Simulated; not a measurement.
Method: DFT PBE+D3(BJ), scalar-relativistic, plane waves, PAW. Settings: cutoff 420 eV, Γ-centred meshes spaced at most about 0.3 Å⁻¹, and about 0.25 Å⁻¹ or finer for metals (2π included), Gaussian smearing. No spin polarisation in the final relaxations.

All energies are static (0 K, no zero-point motion).

Two forms of SnS were relaxed alike.

A.

```cif
data_structure
_symmetry_space_group_name_H-M 'Pm-3m'
_symmetry_Int_Tables_number 221
_cell_length_a 3.4899
_cell_length_b 3.4899
_cell_length_c 3.4899
_cell_angle_alpha 90.000
_cell_angle_beta 90.000
_cell_angle_gamma 90.000
_cell_volume 42.50
loop_
_atom_site_label
_atom_site_type_symbol
_atom_site_symmetry_multiplicity
_atom_site_Wyckoff_symbol
_atom_site_fract_x
_atom_site_fract_y
_atom_site_fract_z
_atom_site_occupancy
Sn1 Sn 1 a 0.00000 0.00000 0.00000 1
S1 S 1 b 0.50000 0.50000 0.50000 1
```

B.

```cif
data_structure
_symmetry_space_group_name_H-M 'P3m1'
_symmetry_Int_Tables_number 156
_cell_length_a 3.7910
_cell_length_b 3.7910
_cell_length_c 4.1907
_cell_angle_alpha 90.000
_cell_angle_beta 90.000
_cell_angle_gamma 120.000
_cell_volume 52.16
loop_
_atom_site_label
_atom_site_type_symbol
_atom_site_symmetry_multiplicity
_atom_site_Wyckoff_symbol
_atom_site_fract_x
_atom_site_fract_y
_atom_site_fract_z
_atom_site_occupancy
Sn1 Sn 1 a 0.00000 0.00000 0.07048 1
S1 S 1 b 0.33333 0.66667 0.42952 1
```

Question: Which would you expect to be lower, and how large is the difference?

Answer: B is lower, by 140 meV/atom. A has the caesium chloride type, space group Pm-3m (No. 221), 21.3 Å³/atom and no gap on its mesh; B has space group P3m1 (No. 156), 26.1 Å³/atom and no gap. Counting S atoms around Sn (those within 1.25 times the shortest such distance or 1.15 times the sum of covalent radii; the shortest distance is added where it is long for a bond), A has Sn 8 from 3.0 Å and B has Sn 3. In A, Sn has 8 S at 3.02 Å and 6 Sn at 3.49 Å; around S lie 8 Sn at 3.02 Å and 6 S at 3.49 Å. In B, Sn is surrounded by 3 S at 2.66 Å; around S lie 3 Sn at 2.66 Å. Both come from invented guesses. The part of the Crystallography Open Database at hand lists SnS in space groups No. 62, 63, 225; no cell shown has one of them.

The zero gap of P3m1 may come from the functional, which often closes small gaps. Cells relaxed within their symmetry can be saddle points. The P3m1 cell of SnS came from shaking the Pm-3m one.

Of two of the runs behind this (PBE+D3(BJ) cell relaxation; inputs of 2 atoms), the shorter took 20 s of wall time and the longer 2.2 min, on one thread of Arm Neoverse V2. Launch command: `dft run input.yaml --threads 1 --pin off --max-ram 2048MiB --backend cpu --events-out ev --progress --plain --runs-dir out`. The hosts were shared with other jobs. The program was a development build.
